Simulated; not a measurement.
Computed with DFT PBE, scalar-relativistic, plane waves, PAW. Settings: cutoff 420 eV, Γ-centred meshes spaced at most about 0.3 Å⁻¹, and about 0.25 Å⁻¹ or finer for metals (2π included), Gaussian smearing. No spin polarisation.

All energies are static (0 K, no zero-point motion).

Two forms of Ga₃BSb₂ were relaxed alike.

1.

```
Ga B Sb
1.0
     3.66981    0.00000    0.00000
     0.00000    4.30019    0.00000
     0.00000    0.00000    8.21854
Ga B Sb
3 1 2
Direct
  0.50000 0.00000 0.87361
  0.50000 0.00000 0.27455
  0.50000 0.50000 0.50011
  0.50000 0.50000 0.22072
  0.00000 0.50000 0.04595
  0.00000 0.00000 0.58506
```

2.

```
Ga B Sb
1.0
     3.48154    0.00000    0.00000
    -1.74077    3.01510    0.00000
     0.00000    0.00000   11.38586
Ga B Sb
3 1 2
Direct
  0.33333 0.66667 0.08841
  0.66667 0.33333 0.91159
  0.00000 0.00000 0.50000
  0.00000 0.00000 0.00000
  0.33333 0.66667 0.69376
  0.66667 0.33333 0.30624
```

Task: Which would you expect to be lower, and how large is the difference?

Result: Cell 1 is lower, by 29 meV/atom. Cell 1 has space group Pmm2 (No. 25), 21.6 Å³/atom and no gap on its mesh; cell 2 has space group P-3m1 (No. 164), 19.9 Å³/atom and no gap. The shortest distance is 2.20 Å (Ga–B) in cell 1 and 2.25 Å (Ga–B) in cell 2. The lower one is the more open, so pressure narrows the difference. Even the lower one lies +0.28 eV/atom against the reference forms of the elements (uncorrected), so neither is stable at this level. In cell 1, Ga on its first site has 6 Sb at 3.00–3.16 Å, 1 Ga at 3.30 Å, 2 B at 3.57 Å and 4 Ga at 3.67–3.75 Å; around B lie 3 Ga at 2.20–2.30 Å, 2 Sb at 2.33 Å and 2 Ga at 3.57 Å; around Sb on its first site lie 2 B at 2.33 Å and 4 Ga at 3.16 Å; 3 more sites not described. In cell 2, Ga on a site of symmetry 3m is surrounded by 3 B at 2.25 Å, 3 Ga at 2.84 Å and 3 Sb at 3.19 Å; around B lie 6 Ga at 2.25 Å; Sb is surrounded by 3 Ga at 2.98 Å, 3 Ga at 3.19 Å and 6 Sb at 3.48 Å; 1 more site not described. Both come from invented guesses. The lowest form computed isn't among them: it has space group P3m1 (No. 156), 21.9 Å³/atom and lies 27 meV/atom below the best shown.

The k mesh leaves some 4 meV/atom of noise in the energy of each metallic cell. Spin–orbit coupling, which can matter for Sb, is left out. Cells relaxed within their symmetry can be saddle points. Some structure types and database cells were kept out of the candidates from the start, so a known form may be missing.
